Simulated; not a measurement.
**Computed against measured: atomisation enthalpy at 298 K**

6 molecules of light elements (H to F); the atomisation enthalpy at 298 K in kJ/mol, computed less measured. Shapes, held fixed at every level: PBE0-D4/def2-TZVP. Flexible molecules stand in one conformer, not always the lowest. Thermal terms are harmonic and unscaled (PBE0-D4/def2-TZVP); the spin-orbit lowering of the free atoms is taken from their spectra. Programs: an electronic-structure code. Measured values: Active Thermochemical Tables, CRC Handbook of Chemistry and Physics.

Levels: A = SPW92/def2-TZVPP; B = r2SCAN-D4/def2-TZVPP; C = MP2/def2-SVP; D = CCSD/def2-TZVPP.

```csv
molecule,from tabulated heats,A,B,C,D
HCN (hydrogen cyanide),1278,+197,-23,-41,-85
N2H (dinitrogen monohydride),913,+227,-2,-114,-88
NH3 (ammonia),1172,+158,-19,-116,-53
C4H6 (SMILES C1=CCC1),4019,+594,+1,-121,-170
C5H8 (SMILES C=C1CCC1),5207,+764,+11,-153,-206
C6H10 (1-methylcyclopentene),6485,+932,+12,-183,-249
```

Problem. Sum up the errors.

Solution. 
```json
{"level": "SPW92/def2-TZVPP", "kind": "LDA", "mean error": "+478.7", "mean absolute error": "478.7", "worst case": "C6H10"}
{"level": "r2SCAN-D4/def2-TZVPP", "kind": "meta-GGA", "mean error": "-3.3", "mean absolute error": "11.3", "worst case": "HCN"}
{"level": "MP2/def2-SVP", "kind": "perturbation theory", "mean error": "-121.3", "mean absolute error": "121.3", "worst case": "C6H10"}
{"level": "CCSD/def2-TZVPP", "kind": "coupled cluster or CI", "mean error": "-141.8", "mean absolute error": "141.8", "worst case": "C6H10"}
```

On this set r2SCAN-D4/def2-TZVPP has the smallest mean absolute error and SPW92/def2-TZVPP the largest. SPW92/def2-TZVPP is too high in 6 of 6; MP2/def2-SVP is too low in 6 of 6; CCSD/def2-TZVPP is too low in 6 of 6. For SPW92/def2-TZVPP and MP2/def2-SVP and CCSD/def2-TZVPP the error grows with the size of the molecule. Correlated wave functions converge slowly with the basis. CCSD also lacks the triples, which bind further. Spin contamination: N2H (⟨S²⟩ up to 0.85). Open shells run unrestricted. The set is small.

Timing: 30 timed runs behind this (inputs of 3 to 16 atoms) needed 0.2 s to 3.8 min of wall time each (median 3 s), on 2 to 4 threads of AMD EPYC 7R13 or Intel Xeon Platinum 8375C (where recorded), plus one NVIDIA H100 GPU for 5 of the runs. Among them: r2SCAN-D4/def2-TZVPP single point (6 runs), 0.6 to 16 s each on 2 to 4 threads, plus one NVIDIA H100 GPU for one of the runs; PBE0-D4/def2-TZVP vibrational analysis (6 runs), 3.6 s to 3.8 min each on 2 to 4 threads, plus one NVIDIA H100 GPU for one of the runs. Each time covers all that its run computed. Some hosts and some GPUs were shared, and the program was a development build.
